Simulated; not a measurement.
Sn₃GeO₈ on the sites of tetragonal HfO2 (relaxed group Pmm2) (no longer in that coordination) at its r2SCAN geometry, run in a plane-wave code at 2 levels of theory. The calculation is non-magnetic, and the structure need not be a phase that has been made.

The PBE+SOC input:
```yaml
crystal:
  lattice:
    - [3.7359977165, 0.0, 0.0]
    - [0.0, 6.4738674417, 0.0]
    - [0.0, 0.0, 5.6158464467]
  atoms:
    - { symbol: Sn, position: [0.5, 0.2473715781, 0.5362633515] }
    - { symbol: Ge, position: [0.0, 0.0, -0.0429868951] }
    - { symbol: O, position: [0.5, 0.0, 0.3459432977] }
    - { symbol: O, position: [0.0, 0.2262944569, 0.1414159299] }
    - { symbol: O, position: [0.0, 0.2409632058, 0.6798666077] }
    - { symbol: O, position: [0.5, 0.0, 0.841863811] }
    - { symbol: Sn, position: [0.5, 0.7526284219, 0.5362633515] }
    - { symbol: Sn, position: [0.0, 0.5, -0.0134505118] }
    - { symbol: O, position: [0.5, 0.5, 0.3313971915] }
    - { symbol: O, position: [0.0, 0.7737055431, 0.1414159299] }
    - { symbol: O, position: [0.0, 0.7590367942, 0.6798666077] }
    - { symbol: O, position: [0.5, 0.5, 0.8221413285] }
kpoints:
  mp_grid: { grid: [8, 4, 4] }
  band_path:
    path:
      - [0.0, 0.0, 0.0]
      - [0.5, 0.0, 0.0]
      - [0.5, 0.5, 0.0]
      - [0.0, 0.5, 0.0]
      - [0.0, 0.0, 0.5]
      - [0.5, 0.0, 0.5]
      - [0.5, 0.5, 0.5]
      - [0.0, 0.5, 0.5]
      - [0.15625, 0.0, -0.5]
    npoints: 1
hamiltonian:
  xc: pbe
scf:
  occupations: { method: fermi_dirac, width: 0.02 }
  n_extra_bands: 14
magnetization:
  noncollinear: true
  spin_orbit: true
output:
  forces: true
  stress: true
  eigenvalues: true
  write_density: true
  write_potential: true
  elf: true
  volumetric_format: npy
```

Main results, then, where recorded, the levels near the gap in eV from the Fermi energy (columns number the bands from 0), one row a point of the path (Γ, X, S, Y, Z, U, R, T, Z–U (0.31)):
```
Crystal: 12 atoms, lattice volume = 135.827 Å³
Symmetry: 4 space group operations + 4 with time reversal
Magnetic group: BNS 25.58 (UNI 156)
```
```
Basis set: ecut = 420 eV, 2647 PW (Γ)
Bands: 118, of which v1, the nominal top of the filled ones, is band 104 counted from 1 (103 counted from 0)
k-points: 45 of 128 (time reversal used)
Free energy (F): -26910.618705 eV
Fermi energy:    10.316969 eV
--- Forces (eV/Å), atoms counted from 1 ---
  atom   1  Sn      0.00000      0.06983      0.01129
  atom   2  Ge      0.00000      0.00000    -0.23926
  atom   3  O       0.00000      0.00000    -0.50316
  atom   4  O       0.00000      0.05880      0.46753
  atom   5  O       0.00000      0.00033      0.09147
  atom   6  O       0.00000      0.00000    -0.01238
  atom   7  Sn      0.00000    -0.06983      0.01129
  atom   8  Sn      0.00000      0.00000      0.00662
  atom   9  O       0.00000      0.00000    -0.35470
  atom  10  O       0.00000    -0.05880      0.46753
  atom  11  O       0.00000    -0.00033      0.09147
  atom  12  O       0.00000      0.00000    -0.03770
--- Stress (GPa, compression-positive) ---
        7.976649       0.000000       0.000000
        0.000000       9.051033       0.000000
        0.000000       0.000000       7.937107
  P = ⅓ Tr σ = 8.3216 GPa (83.216 kbar)
```

PBE+SOC gives an indirect gap of 0.96 eV, from Z–U (0.31 of the way from Z) to Γ; the least direct gap is 1.05 eV at Γ.

Question: Another run on the same cell gave
```
Basis set: ecut = 500 eV, 3463 PW (Γ)
Bands: 59, of which v1, the nominal top of the filled ones, is band 52 counted from 1 (51 counted from 0)
k-points: 45 of 128 (time reversal used)
Free energy (F): -26966.169688 eV
Fermi energy:    9.428247 eV
--- Forces (eV/Å), atoms counted from 1 ---
  atom   1  Sn      0.00000      0.00217      0.00023
  atom   2  Ge      0.00000      0.00000    -0.00129
  atom   3  O       0.00000      0.00000    -0.00212
  atom   4  O       0.00000    -0.00083      0.00072
  atom   5  O       0.00000    -0.00068      0.00084
  atom   6  O       0.00000      0.00000      0.00021
  atom   7  Sn      0.00000    -0.00217      0.00023
  atom   8  Sn      0.00000      0.00000      0.00050
  atom   9  O       0.00000      0.00000    -0.00081
  atom  10  O       0.00000      0.00083      0.00072
  atom  11  O       0.00000      0.00068      0.00084
  atom  12  O       0.00000      0.00000    -0.00015
--- Stress (GPa, compression-positive) ---
        0.021347       0.000000       0.000000
        0.000000       0.039771       0.000000
        0.000000       0.000000       0.029610
  P = ⅓ Tr σ = 0.0302 GPa (0.302 kbar)
```
```tsv
band_47	band_48	band_49	band_50	band_51	band_52	band_53	band_54
-1.141	-1.012	-0.905	-0.332	-0.081	1.507	4.309	4.660
-0.994	-0.964	-0.600	-0.451	-0.316	4.507	4.950	6.355
-1.123	-1.022	-0.866	-0.552	-0.497	5.380	5.821	6.027
-1.292	-0.827	-0.799	-0.266	-0.126	3.673	3.675	5.089
-1.282	-1.212	-1.046	-0.968	-0.026	3.365	4.211	4.662
-1.367	-1.205	-0.782	-0.739	-0.288	4.711	5.265	6.658
-1.175	-1.126	-0.520	-0.314	-0.104	5.575	6.295	6.335
-1.472	-1.237	-1.043	-0.755	-0.053	4.043	4.326	5.090
-1.385	-1.096	-0.904	-0.839	0.004	3.720	4.423	4.912
```
Which level of theory and mesh gave it?

Answer: It is r2SCAN, on 8×4×4; the blocks that differ from the first input, but for the band path:
```yaml
hamiltonian:
  xc: r2scan
scf:
  occupations: { method: fixed }
  n_extra_bands: 7
```
(magnetization left out)
r2SCAN gives an indirect gap of 1.50 eV, from Z–U (0.31 of the way from Z) to Γ; the least direct gap is 1.59 eV at Γ. The mean stress is close to zero (0.03 GPa).

Totals of different functionals, or with and without spin-orbit coupling, can't be compared.

Only the levels marked +SOC include spin-orbit coupling.

Time and hardware: 5 timed runs behind this (inputs of 12 atoms) took 8.5 to 62 s of wall time each (median 9.5 s), on one NVIDIA H100 GPU, with 2 threads of AMD EPYC 7R13 (Zen 3). Of these: r2SCAN single point, 8.5 s; PBE band structure, 9.1 s; r2SCAN relaxation, 48 s; PBE relaxation, 62 s. The times give a sense of scale, and aren't a controlled comparison. The hosts were shared, and the program was a development build.
